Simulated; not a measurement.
Method: DFT PBE, scalar-relativistic, plane waves, PAW. Several structures of Gd₂NF₃ were relaxed, and the powder pattern of one of them was computed from 10° to 70° in 2θ (λ = 1.5406 Å; lines under 1 % are left out).

Cu Kα1 powder pattern (kinematic, no thermal factors).
2θ (°) (relative intensity): 28.77 (100), 28.89 (23), 35.38 (34), 38.35 (5), 43.94 (2), 46.30 (41), 50.91 (18), 51.12 (25), 57.63 (1), 59.53 (27), 59.59 (13), 59.84 (3), 65.80 (2), 69.47 (2)

Question: Which structure gives it?
1.

Space group P-4m2 (No. 115). a = 3.948 Å, b = 3.948 Å, c = 5.675 Å, α = 90.00°, β = 90.00°, γ = 90.00°
| atom | site | symmetry | x | y | z |
| --- | --- | --- | --- | --- | --- |
| Gd | 2g | 2mm. | 0.5000 | 0.0000 | 0.7810 |
| N | 1a | -4m2 | 0.0000 | 0.0000 | 0.0000 |
| F | 1b | -4m2 | 0.5000 | 0.5000 | 0.0000 |
| F | 1c | -4m2 | 0.5000 | 0.5000 | 0.5000 |
| F | 1d | -4m2 | 0.0000 | 0.0000 | 0.5000 |

2.

Space group P4mm (No. 99). a = 3.585 Å, b = 3.585 Å, c = 6.177 Å, α = 90.00°, β = 90.00°, γ = 90.00°
| atom | site | symmetry | x | y | z |
| --- | --- | --- | --- | --- | --- |
| Gd | 1b | 4mm | 0.5000 | 0.5000 | 0.7310 |
| Gd | 1a | 4mm | 0.0000 | 0.0000 | 0.2644 |
| N | 1a | 4mm | 0.0000 | 0.0000 | 0.6200 |
| F | 2c | 2mm. | 0.5000 | 0.0000 | 0.0205 |
| F | 1b | 4mm | 0.5000 | 0.5000 | 0.3436 |

3.

Space group P4_2/mcm (No. 132). a = 5.663 Å, b = 5.663 Å, c = 5.627 Å, α = 90.00°, β = 90.00°, γ = 90.00°
```json
{"atom": "Gd", "site": "4j", "symmetry": "m.2m", "x": "0.7823", "y": "0.2177", "z": "0.0000"}
{"atom": "N", "site": "2b", "symmetry": "-42m", "x": "0.0000", "y": "0.0000", "z": "0.2500"}
{"atom": "F", "site": "4e", "symmetry": "222.", "x": "0.0000", "y": "0.5000", "z": "0.2500"}
{"atom": "F", "site": "2d", "symmetry": "-42m", "x": "0.5000", "y": "0.5000", "z": "0.2500"}
```

Answer: 2. Its strongest line, at 2θ = 28.77°, has d = λ/(2 sin θ) = 3.100 Å and is the (1 0 1) reflection of the conventional P4mm cell with a = 3.585 Å, c = 6.177 Å. The others have their strongest lines at 27.5° (1); 27.3° (3).

The cells needn't be stable.
